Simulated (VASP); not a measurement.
# CsPbBr3: what each functional gives, and what it costs

Aim: the band gap of CsPbBr3 at many levels of theory on one cell, with the cost of each. The levels: LDA, PBEsol, r2SCAN, TB-mBJ, AM05, HSE06, PBEsol + SOC and TB-mBJ + SOC. LASPH is on for some levels and off for others; the table marks which. The start is a computed cell from the Materials Project.

Method: LDA; plane waves and PAW (Cs_sv, Pb_d, Br), in the first sound run; inputs show where later runs differ, in VASP 6.6.1.

This is a report of a sequence of runs, with most program output left out.

## Step 1: Set-up

The structure is tetragonal, space group I4/mcm (No. 140). The conventional cell has a = 8.198 Å, b = 8.198 Å, c = 12.086 Å, α = 90.00°, β = 90.00°, γ = 90.00°. Nearest to Cs lie 12 Br at 3.70 to 4.74 Å. Nearest to Pb lie 6 Br at 3.00 to 3.02 Å. Nearest to Br lie 2 Pb at 3.02 Å and 4 Cs at 4.10 Å. Br has 2 Pb at 3.00 Å and 4 Cs at 3.70 to 4.74 Å nearest. Farther neighbours and most contacts between anions are not listed.

Coordinates:

```cif
data_structure
_symmetry_space_group_name_H-M 'I4/mcm'
_symmetry_Int_Tables_number 140
_cell_length_a 8.1981
_cell_length_b 8.1981
_cell_length_c 12.0858
_cell_angle_alpha 90.000
_cell_angle_beta 90.000
_cell_angle_gamma 90.000
_cell_volume 812.28
loop_
_atom_site_label
_atom_site_type_symbol
_atom_site_symmetry_multiplicity
_atom_site_Wyckoff_symbol
_atom_site_fract_x
_atom_site_fract_y
_atom_site_fract_z
_atom_site_occupancy
Cs1 Cs 4 b 0.00000 0.50000 0.25000 1
Pb1 Pb 4 c 0.00000 0.00000 0.00000 1
Br1 Br 4 a 0.00000 0.00000 0.25000 1
Br2 Br 8 h 0.18452 0.68452 0.00000 1
```

## Step 2: Bands with LDA, k 3×3×3

Levels along the symmetry lines show where the bands peak and cross; KPOINTS_OPT computes them in the converged potential. LDA, the lowest rung, knows the local density alone.

Input file INCAR:

```
SYSTEM = CsPbBr3
PREC = Accurate
ENCUT = 400
EDIFF = 1E-06
NELM = 100
ISMEAR = 0
SIGMA = 0.02
LREAL = .FALSE.
ALGO = Normal
GGA = CA
NBANDS = 68
LORBIT = 11
LWAVE = .FALSE.
LCHARG = .FALSE.
KPAR = 2
NCORE = 4
```

Input file POSCAR:

```
CsPbBr3
1.0
   -4.0990709350      4.0990709350      6.0429128800
    4.0990709350     -4.0990709350      6.0429128800
    4.0990709350      4.0990709350     -6.0429128800
Cs Pb Br
2 2 6
Direct
    0.7500000000      0.2500000000      0.5000000000
    0.2500000000      0.7500000000      0.5000000000
    0.0000000000      0.0000000000      0.0000000000
    0.5000000000      0.5000000000      0.0000000000
    0.2500000000      0.2500000000      0.0000000000
    0.7500000000      0.7500000000      0.0000000000
    0.6845199200      0.1845199200      0.8690398400
    0.3154800800      0.8154800800      0.1309601600
    0.1845199200      0.3154800800      0.5000000000
    0.8154800800      0.6845199200      0.5000000000
```

Input file KPOINTS:

```
Automatic mesh
0
Gamma
3 3 3
0 0 0
```

Input file KPOINTS_OPT:

```
Line mode
12
Line-mode
Reciprocal
  0.00000000   0.00000000   0.00000000 GAMMA
  0.50000000  -0.50000000   0.00000000 X

  0.50000000  -0.50000000   0.00000000 X
  0.50000000  -0.50000000   0.23006376 Y

  0.50000000  -0.50000000   0.23006376 Y
  0.36503188  -0.36503188   0.36503188 S

  0.36503188  -0.36503188   0.36503188 S
  0.00000000   0.00000000   0.00000000 GAMMA

  0.00000000   0.00000000   0.00000000 GAMMA
  0.50000000   0.50000000  -0.50000000 Z

  0.50000000   0.50000000  -0.50000000 Z
  0.63496812   0.36503188  -0.36503188 S1

  0.63496812   0.36503188  -0.36503188 S1
  0.50000000   0.00000000   0.00000000 N

  0.50000000   0.00000000   0.00000000 N
  0.75000000  -0.25000000  -0.25000000 P

  0.75000000  -0.25000000  -0.25000000 P
  0.76993624   0.23006376  -0.50000000 Y1

  0.76993624   0.23006376  -0.50000000 Y1
  0.50000000   0.50000000  -0.50000000 Z

  0.50000000  -0.50000000   0.00000000 X
  0.75000000  -0.25000000  -0.25000000 P
```

The projector-augmented-wave data sets are Cs_sv, Pb_d and Br (PBE family, release 64).

Started as:

```
> mpirun -np 8 vasp_std
```

It took 3.2 min on 8 MPI ranks of Intel Xeon Platinum 8488C (Sapphire Rapids), shared host; peak memory 2.1 GiB.

Spin-orbit coupling is off here; with elements this heavy it splits and shifts levels by tenths of an eV or more. The PAW data sets were made with PBE, though LDA sets exist; this is a small mismatch.

This step gave:

* SCF cycles: 13
* electrons: 88
* bands: 68
* irreducible k-points: 6
* symmetry operations: 16
* free energy (TOTEN): -35.98 eV
* Fermi energy: 0.5894 eV
* pressure: -1.865 GPa
* metallic: no
* least gap on mesh and path: 1.660 eV
* least direct gap on mesh and path: 1.660 eV
* valence top at k: 0, 0, 0
* conduction bottom at k: 0, 0, 0
* least direct gap at k: 0, 0, 0

The electronic bands at the labelled points (eV, zero at the valence-band top; v1 is the highest filled band, c1 the lowest empty one):

```tsv
point	v4	v3	v2	v1	c1	c2	c3	c4
Γ	-1.42	-1.30	-1.30	0.00	1.66	2.01	2.01	3.37
0.55 of the way	-1.47	-1.30	-1.29	-0.49	1.92	2.16	3.57	3.75
X	-1.51	-1.29	-1.22	-0.63	2.11	2.26	2.72	4.72
0.45 of the way	-1.55	-1.32	-1.19	-0.74	2.15	2.46	2.81	4.64
Y	-1.50	-1.42	-1.05	-0.88	2.29	2.47	3.62	3.86
0.45 of the way	-1.48	-1.47	-0.98	-0.91	2.36	2.54	3.39	4.09
S	-1.49	-1.47	-0.96	-0.92	2.39	2.82	2.93	4.53
0.55 of the way	-1.45	-1.34	-1.26	-0.54	1.88	2.72	2.89	3.87
Γ	-1.42	-1.30	-1.30	0.00	1.66	2.01	2.01	3.37
0.45 of the way	-1.39	-1.39	-1.28	-0.40	2.15	2.15	3.09	3.72
Z	-1.46	-1.46	-1.01	-0.54	2.34	2.34	2.54	4.51
0.45 of the way	-1.47	-1.45	-0.99	-0.65	2.45	2.48	2.51	4.57
S1	-1.49	-1.47	-0.96	-0.92	2.39	2.82	2.93	4.53
0.55 of the way	-1.52	-1.46	-1.16	-1.04	2.80	3.24	3.37	3.99
N	-1.47	-1.47	-1.16	-1.16	3.52	3.52	3.67	3.67
0.55 of the way	-1.42	-1.42	-1.17	-1.17	2.81	2.81	3.62	3.62
P	-1.46	-1.46	-1.07	-1.07	2.49	2.49	3.64	3.64
0.55 of the way	-1.54	-1.35	-1.15	-0.94	2.50	2.58	2.88	4.54
Y1	-1.50	-1.42	-1.05	-0.88	2.29	2.47	3.62	3.86
0.45 of the way	-1.47	-1.46	-0.95	-0.79	2.38	2.45	2.93	4.57
Z	-1.46	-1.46	-1.01	-0.54	2.34	2.34	2.54	4.51
jump to X	-1.51	-1.29	-1.22	-0.63	2.11	2.26	2.72	4.72
0.45 of the way	-1.52	-1.33	-1.19	-0.81	2.32	2.53	2.66	4.69
P	-1.46	-1.46	-1.07	-1.07	2.49	2.49	3.64	3.64
```

Of the projections kept (Cs, Pb, Br), the largest for each band there; the rest of the weight can lie on other orbitals:

```tsv
point	v4	v3	v2	v1	c1	c2	c3	c4
Γ	Br 0.97	Br 1.00	Br 1.00	Br 0.69	Pb 0.83	Pb 0.75	Pb 0.75	Br 0.51
X	Br 0.98	Br 0.99	Br 0.83	Br 0.73	Pb 0.76	Pb 0.75	Pb 0.71	Pb 0.51
Y	Br 0.98	Br 0.99	Br 0.79	Br 0.79	Pb 0.75	Pb 0.73	Pb 0.61	Pb 0.59
S	Br 0.97	Br 0.95	Br 0.77	Br 0.82	Pb 0.74	Pb 0.68	Pb 0.66	Pb 0.52
Γ	Br 0.97	Br 1.00	Br 1.00	Br 0.69	Pb 0.83	Pb 0.75	Pb 0.75	Br 0.51
Z	Br 0.98	Br 0.98	Br 0.83	Br 0.75	Pb 0.74	Pb 0.74	Pb 0.74	Cs 0.45
```

The gap is 1.66 eV, direct at Γ.

## Step 3: Bands with PBEsol, k 3×3×3

This step: PBEsol; plane waves and PAW (Cs_sv, Pb_d, Br) (VASP 6.6.1).

PBEsol restores the gradient expansion of exchange and is tuned for the cells of solids.

Edit INCAR of step 2 so:

```diff
@@ -9,3 +9,3 @@
 ALGO = Normal
-GGA = CA
+GGA = PS
 NBANDS = 68
```

POSCAR is that of step 2.

KPOINTS is that of step 2.

KPOINTS_OPT is that of step 2.

Started as:

```
> mpirun -np 8 vasp_std
```

Elapsed: 3.2 min, on 8 MPI ranks; peak memory 2.3 GiB; 25 min of CPU time.

The PAW data sets were made with PBE, which is usual practice but a small mismatch for other functionals.

This step gave:

| Item | Value |
| --- | --- |
| SCF cycles | 14 |
| free energy (TOTEN) | -33.73 eV |
| Fermi energy | 0.7984 eV |
| pressure | -0.7568 GPa |
| least gap on mesh and path | 1.746 eV |
| least direct gap on mesh and path | 1.746 eV |

The electronic bands at the labelled points (eV, zero at the valence-band top; v1 is the highest filled band, c1 the lowest empty one):

```tsv
point	v4	v3	v2	v1	c1	c2	c3	c4
Γ	-1.43	-1.32	-1.32	0.00	1.75	2.09	2.09	3.60
0.55 of the way	-1.48	-1.31	-1.31	-0.49	2.00	2.25	3.65	3.85
X	-1.53	-1.31	-1.22	-0.63	2.18	2.34	2.79	4.79
0.45 of the way	-1.56	-1.34	-1.19	-0.73	2.23	2.54	2.89	4.71
Y	-1.51	-1.43	-1.05	-0.88	2.36	2.55	3.69	3.93
0.45 of the way	-1.49	-1.49	-0.99	-0.92	2.43	2.61	3.46	4.16
S	-1.50	-1.48	-0.96	-0.93	2.46	2.89	3.00	4.61
0.55 of the way	-1.46	-1.36	-1.27	-0.54	1.96	2.80	2.97	4.07
Γ	-1.43	-1.32	-1.32	0.00	1.75	2.09	2.09	3.60
0.45 of the way	-1.41	-1.41	-1.29	-0.40	2.23	2.23	3.17	3.90
Z	-1.48	-1.48	-1.02	-0.54	2.42	2.42	2.61	4.72
0.45 of the way	-1.48	-1.46	-0.99	-0.65	2.52	2.56	2.58	4.78
S1	-1.50	-1.48	-0.96	-0.93	2.46	2.89	3.00	4.61
0.55 of the way	-1.53	-1.47	-1.16	-1.05	2.87	3.32	3.44	4.07
N	-1.48	-1.48	-1.17	-1.17	3.60	3.60	3.74	3.74
0.55 of the way	-1.44	-1.44	-1.17	-1.17	2.88	2.88	3.70	3.70
P	-1.47	-1.47	-1.07	-1.07	2.57	2.57	3.72	3.72
0.55 of the way	-1.55	-1.37	-1.16	-0.94	2.58	2.66	2.96	4.61
Y1	-1.51	-1.43	-1.05	-0.88	2.36	2.55	3.69	3.93
0.45 of the way	-1.48	-1.47	-0.96	-0.79	2.46	2.52	3.00	4.65
Z	-1.48	-1.48	-1.02	-0.54	2.42	2.42	2.61	4.72
jump to X	-1.53	-1.31	-1.22	-0.63	2.18	2.34	2.79	4.79
0.45 of the way	-1.53	-1.35	-1.20	-0.81	2.40	2.61	2.74	4.77
P	-1.47	-1.47	-1.07	-1.07	2.57	2.57	3.72	3.72
```

Of the projections kept (Cs, Pb, Br), the largest for each band there; the rest of the weight can lie on other orbitals:

```tsv
point	v4	v3	v2	v1	c1	c2	c3	c4
Γ	Br 0.97	Br 1.00	Br 1.00	Br 0.68	Pb 0.83	Pb 0.75	Pb 0.75	Br 0.51
X	Br 0.98	Br 0.99	Br 0.82	Br 0.73	Pb 0.77	Pb 0.75	Pb 0.72	Pb 0.52
Y	Br 0.99	Br 0.99	Br 0.78	Br 0.79	Pb 0.75	Pb 0.73	Pb 0.61	Pb 0.59
S	Br 0.97	Br 0.95	Br 0.77	Br 0.82	Pb 0.75	Pb 0.68	Pb 0.66	Pb 0.53
Γ	Br 0.97	Br 1.00	Br 1.00	Br 0.68	Pb 0.83	Pb 0.75	Pb 0.75	Br 0.51
Z	Br 0.98	Br 0.98	Br 0.83	Br 0.74	Pb 0.74	Pb 0.74	Pb 0.74	Cs 0.47
```

The gap is 1.75 eV, direct at Γ. Against LDA that is +0.09 eV; the cost is about the same.

## Step 4: Bands with r2SCAN, k 3×3×3

This step: r2SCAN; plane waves and PAW (Cs_sv, Pb_d, Br) (VASP 6.6.1).

r2SCAN adds the kinetic-energy density, costs more than a GGA and is run with LASPH.

Edit INCAR of step 3 so:

```diff
@@ -9,3 +9,4 @@
 ALGO = Normal
-GGA = PS
+METAGGA = R2SCAN
+LASPH = .TRUE.
 NBANDS = 68
```

POSCAR is that of step 3.

KPOINTS is that of step 3.

KPOINTS_OPT is that of step 3.

Started as:

```
> mpirun -np 8 vasp_std
```

The job ended after 7.6 min (8 MPI ranks; peak memory 2.4 GiB; 60 min of CPU time).

The electronic bands at the labelled points (eV, zero at the valence-band top; v1 is the highest filled band, c1 the lowest empty one):

```tsv
point	v4	v3	v2	v1	c1	c2	c3	c4
Γ	-1.53	-1.45	-1.45	0.00	2.23	2.57	2.57	4.20
0.55 of the way	-1.61	-1.45	-1.41	-0.50	2.48	2.73	4.12	4.34
X	-1.65	-1.44	-1.29	-0.66	2.65	2.83	3.27	5.27
0.45 of the way	-1.68	-1.47	-1.26	-0.76	2.70	3.02	3.37	5.18
Y	-1.64	-1.56	-1.11	-0.93	2.84	3.02	4.18	4.40
0.45 of the way	-1.62	-1.61	-1.03	-0.98	2.90	3.08	3.92	4.66
S	-1.62	-1.60	-1.00	-1.00	2.93	3.36	3.47	5.11
0.55 of the way	-1.59	-1.49	-1.38	-0.55	2.44	3.28	3.43	4.66
Γ	-1.53	-1.45	-1.45	0.00	2.23	2.57	2.57	4.20
0.45 of the way	-1.54	-1.54	-1.40	-0.41	2.71	2.71	3.63	4.47
Z	-1.60	-1.60	-1.09	-0.57	2.89	2.89	3.08	5.26
0.45 of the way	-1.61	-1.59	-1.06	-0.68	2.99	3.02	3.05	5.32
S1	-1.62	-1.60	-1.00	-1.00	2.93	3.36	3.47	5.11
0.55 of the way	-1.66	-1.60	-1.23	-1.12	3.34	3.79	3.91	4.57
N	-1.61	-1.61	-1.25	-1.25	4.08	4.08	4.22	4.22
0.55 of the way	-1.57	-1.57	-1.22	-1.22	3.36	3.36	4.17	4.17
P	-1.60	-1.60	-1.12	-1.12	3.05	3.05	4.19	4.19
0.55 of the way	-1.67	-1.50	-1.22	-0.98	3.05	3.12	3.44	5.09
Y1	-1.64	-1.56	-1.11	-0.93	2.84	3.02	4.18	4.40
0.45 of the way	-1.61	-1.59	-1.03	-0.83	2.93	2.99	3.46	5.15
Z	-1.60	-1.60	-1.09	-0.57	2.89	2.89	3.08	5.26
jump to X	-1.65	-1.44	-1.29	-0.66	2.65	2.83	3.27	5.27
0.45 of the way	-1.66	-1.48	-1.26	-0.83	2.88	3.07	3.22	5.26
P	-1.60	-1.60	-1.12	-1.12	3.05	3.05	4.19	4.19
```

Of the projections kept (Cs, Pb, Br), the largest for each band there; the rest of the weight can lie on other orbitals:

```tsv
point	v4	v3	v2	v1	c1	c2	c3	c4
Γ	Br 0.96	Br 1.00	Br 1.00	Br 0.67	Pb 0.83	Pb 0.77	Pb 0.77	Br 0.52
X	Br 0.98	Br 0.99	Br 0.81	Br 0.72	Pb 0.78	Pb 0.76	Pb 0.74	Pb 0.54
Y	Br 0.99	Br 0.99	Br 0.77	Br 0.77	Pb 0.77	Pb 0.75	Pb 0.64	Pb 0.62
S	Br 0.97	Br 0.95	Br 0.76	Br 0.80	Pb 0.77	Pb 0.71	Pb 0.69	Pb 0.57
Γ	Br 0.96	Br 1.00	Br 1.00	Br 0.67	Pb 0.83	Pb 0.77	Pb 0.77	Br 0.52
Z	Br 0.98	Br 0.95	Br 0.82	Br 0.73	Pb 0.76	Pb 0.76	Pb 0.76	Cs 0.49
```

The gap is 2.23 eV, direct at Γ. Against LDA that is +0.57 eV; this run took 2.3 times the core time.

## Step 5: Bands with TB-mBJ, k 3×3×3

This step: TB-mBJ; plane waves and PAW (Cs_sv, Pb_d, Br) (VASP 6.6.1).

TB-mBJ is a local potential fitted to gaps: it costs far less than a hybrid but gives no energy.

Edit INCAR of step 4 so:

```diff
@@ -4,3 +4,3 @@
 EDIFF = 1E-06
-NELM = 100
+NELM = 150
 ISMEAR = 0
@@ -9,3 +9,3 @@
 ALGO = Normal
-METAGGA = R2SCAN
+METAGGA = MBJ
 LASPH = .TRUE.
```

POSCAR is that of step 4.

KPOINTS is that of step 4.

KPOINTS_OPT is that of step 4.

Started as:

```
> mpirun -np 8 vasp_std
```

Run time: 7.2 min. Hardware: 8 MPI ranks; peak memory 2.5 GiB.

EDIFF was not reached within NELM cycles, so the run counts as unconverged.

## Step 6: Bands with AM05, k 3×3×3

This step: AM05; plane waves and PAW (Cs_sv, Pb_d, Br) (VASP 6.6.1).

AM05 is built from the electron gas and the surface model, and does well on lattice constants.

Edit INCAR of step 5 so:

```diff
@@ -4,3 +4,3 @@
 EDIFF = 1E-06
-NELM = 150
+NELM = 100
 ISMEAR = 0
@@ -9,4 +9,3 @@
 ALGO = Normal
-METAGGA = MBJ
-LASPH = .TRUE.
+GGA = AM
 NBANDS = 68
```

POSCAR is that of step 5.

KPOINTS is that of step 5.

KPOINTS_OPT is that of step 5.

Started as:

```
> mpirun -np 8 vasp_std
```

Elapsed: 3 min, on 8 MPI ranks; peak memory 2.4 GiB.

Electronic bands along the path, in eV, zero at the valence-band top; v1 is the highest filled band, c1 the lowest empty one:

```tsv
point	v4	v3	v2	v1	c1	c2	c3	c4
Γ	-1.41	-1.31	-1.31	0.00	1.82	2.16	2.16	3.81
0.55 of the way	-1.47	-1.30	-1.29	-0.48	2.06	2.32	3.71	3.91
X	-1.51	-1.30	-1.22	-0.62	2.24	2.41	2.85	4.84
0.45 of the way	-1.55	-1.32	-1.18	-0.73	2.28	2.61	2.94	4.76
Y	-1.49	-1.42	-1.05	-0.87	2.42	2.61	3.75	3.99
0.45 of the way	-1.48	-1.47	-0.98	-0.91	2.48	2.67	3.51	4.22
S	-1.49	-1.47	-0.95	-0.92	2.51	2.95	3.06	4.67
0.55 of the way	-1.45	-1.35	-1.26	-0.53	2.03	2.87	3.03	4.25
Γ	-1.41	-1.31	-1.31	0.00	1.82	2.16	2.16	3.81
0.45 of the way	-1.40	-1.40	-1.28	-0.40	2.29	2.29	3.24	4.06
Z	-1.46	-1.46	-1.01	-0.54	2.47	2.47	2.66	4.89
0.45 of the way	-1.47	-1.45	-0.98	-0.65	2.58	2.61	2.62	4.93
S1	-1.49	-1.47	-0.95	-0.92	2.51	2.95	3.06	4.67
0.55 of the way	-1.52	-1.46	-1.15	-1.04	2.92	3.37	3.50	4.14
N	-1.47	-1.47	-1.16	-1.16	3.67	3.67	3.80	3.80
0.55 of the way	-1.42	-1.42	-1.16	-1.16	2.94	2.94	3.76	3.76
P	-1.46	-1.46	-1.06	-1.06	2.63	2.63	3.77	3.77
0.55 of the way	-1.53	-1.35	-1.15	-0.93	2.64	2.71	3.02	4.66
Y1	-1.49	-1.42	-1.05	-0.87	2.42	2.61	3.75	3.99
0.45 of the way	-1.47	-1.46	-0.95	-0.79	2.52	2.57	3.05	4.70
Z	-1.46	-1.46	-1.01	-0.54	2.47	2.47	2.66	4.89
jump to X	-1.51	-1.30	-1.22	-0.62	2.24	2.41	2.85	4.84
0.45 of the way	-1.52	-1.33	-1.19	-0.80	2.46	2.66	2.79	4.84
P	-1.46	-1.46	-1.06	-1.06	2.63	2.63	3.77	3.77
```

Of the projections kept (Cs, Pb, Br), the largest for each band there; the rest of the weight can lie on other orbitals:

```tsv
point	v4	v3	v2	v1	c1	c2	c3	c4
Γ	Br 0.97	Br 1.00	Br 1.00	Br 0.69	Pb 0.83	Pb 0.76	Pb 0.76	Br 0.51
X	Br 0.98	Br 0.99	Br 0.82	Br 0.73	Pb 0.77	Pb 0.75	Pb 0.72	Pb 0.52
Y	Br 0.99	Br 0.99	Br 0.79	Br 0.79	Pb 0.76	Pb 0.74	Pb 0.62	Pb 0.60
S	Br 0.97	Br 0.95	Br 0.77	Br 0.82	Pb 0.75	Pb 0.69	Pb 0.67	Pb 0.55
Γ	Br 0.97	Br 1.00	Br 1.00	Br 0.69	Pb 0.83	Pb 0.76	Pb 0.76	Br 0.51
Z	Br 0.98	Br 0.98	Br 0.83	Br 0.75	Pb 0.75	Pb 0.75	Pb 0.75	Cs 0.49
```

The gap is 1.82 eV, direct at Γ. Against LDA that is +0.16 eV; the cost is about the same.

## Step 7: Starting orbitals for the hybrid

This step: PBEsol; plane waves and PAW (Cs_sv, Pb_d, Br) (VASP 6.6.1).

A hybrid converges badly from random orbitals, so a cheap semilocal run writes a WAVECAR on the same mesh first.

Input file INCAR:

```
SYSTEM = CsPbBr3
PREC = Accurate
ENCUT = 400
EDIFF = 1E-05
NELM = 100
ISMEAR = 0
SIGMA = 0.02
LREAL = .FALSE.
ALGO = Normal
GGA = PS
NBANDS = 54
LORBIT = 11
LWAVE = .TRUE.
LCHARG = .FALSE.
KPAR = 2
NCORE = 4
```

POSCAR is that of step 6.

KPOINTS is that of step 6.

Started as:

```
> mpirun -np 8 vasp_std
```

Elapsed: 12 s, on 8 MPI ranks; peak memory 2 GiB.

The gap is read on the k-mesh alone, so it is an upper bound where the band edges lie off the mesh.

Numbers from this step:

* SCF cycles: 13
* bands: 54
* free energy (TOTEN): -33.73 eV
* Fermi energy: 0.7609 eV
* pressure: -0.7556 GPa
* gap on the k-mesh: 1.746 eV
* least direct gap on the k-mesh: 1.746 eV

## Step 8: Bands with HSE06, k 3×3×3

This step: HSE06; plane waves and PAW (Cs_sv, Pb_d, Br) (VASP 6.6.1).

HSE06 mixes in a quarter of exact exchange at short range, at far higher cost; in semiconductors this cures much of the gap error, while metals seldom gain.

Input file INCAR:

```
SYSTEM = CsPbBr3
PREC = Accurate
ENCUT = 400
EDIFF = 1E-06
NELM = 100
ISMEAR = 0
SIGMA = 0.02
LREAL = .FALSE.
ALGO = Normal
LHFCALC = .TRUE.
AEXX = 0.25
GGA = PE
HFSCREEN = 0.2
LASPH = .TRUE.
NBANDS = 54
PRECFOCK = Fast
LORBIT = 11
LWAVE = .FALSE.
LCHARG = .FALSE.
KPAR = 2
```

POSCAR is that of step 7.

KPOINTS is that of step 7.

Edit KPOINTS_OPT of step 6 so:

```diff
@@ -1,3 +1,3 @@
 Line mode
-12
+6
 Line-mode
```

The run starts from files that an earlier step left in the folder.

Started as:

```
> mpirun -np 8 vasp_std
```

Run time: 81 min. Hardware: 8 MPI ranks.

The run was cut off at its time limit.

More ranks or a longer limit would be the way on.

## Step 9: Bands with PBEsol + SOC

This step: PBEsol, spin-orbit coupling; plane waves and PAW (Cs_sv, Pb_d, Br) (VASP 6.6.1).

Spin-orbit coupling needs spinors and the noncollinear program, where each band holds one electron.

Input file INCAR:

```
SYSTEM = CsPbBr3
PREC = Accurate
ENCUT = 400
EDIFF = 1E-06
NELM = 100
ISMEAR = 0
SIGMA = 0.02
LREAL = .FALSE.
ALGO = Normal
GGA = PS
LNONCOLLINEAR = .TRUE.
MAGMOM = 0 0 0 0 0 0 0 0 0 0 0 0 0 0 0 0 0 0 0 0 0 0 0 0 0 0 0 0 0 0
NBANDS = 108
GGA_COMPAT = .FALSE.
LASPH = .TRUE.
LSORBIT = .TRUE.
LORBIT = 11
LWAVE = .FALSE.
LCHARG = .FALSE.
KPAR = 8
```

POSCAR is that of step 8.

Input file KPOINTS:

```
Automatic mesh
0
Gamma
4 4 4
0 0 0
```

Edit KPOINTS_OPT of step 8 so:

```diff
@@ -1,3 +1,3 @@
 Line mode
-6
+12
 Line-mode
```

Started as:

```
> mpirun -np 8 vasp_ncl
```

Wall time 19 min (8 MPI ranks); peak memory 12 GiB.

LASPH is switched on together with spin-orbit coupling, so the change from the scalar run holds both. VASP adds spin-orbit coupling inside the spheres on scalar-relativistic partial waves, which describe the 6p1/2 states imperfectly, so such gaps can be off by a tenth of an eV or more.

[end of part 1 of 2]

[Lines on the potential files, build, host, timing and source positions are cut from VASP's logs without a mark.]

[Logs are printed without paths, hosts, clocks, repeated set-up lines and the standing remarks that a program may print on its own settings, such as how far it seeks lower states.]

[Hosts, paths, dates, database ids (printed as entryN), source tags and the programs' standing remarks are cut or masked in the printed files.]

[A measured line is paired with the nearest computed mode of its activity, which favours agreement.]

[In band tables of VASP the shares of atoms and orbitals are scaled to a sum of 1 inside the atoms' spheres.]
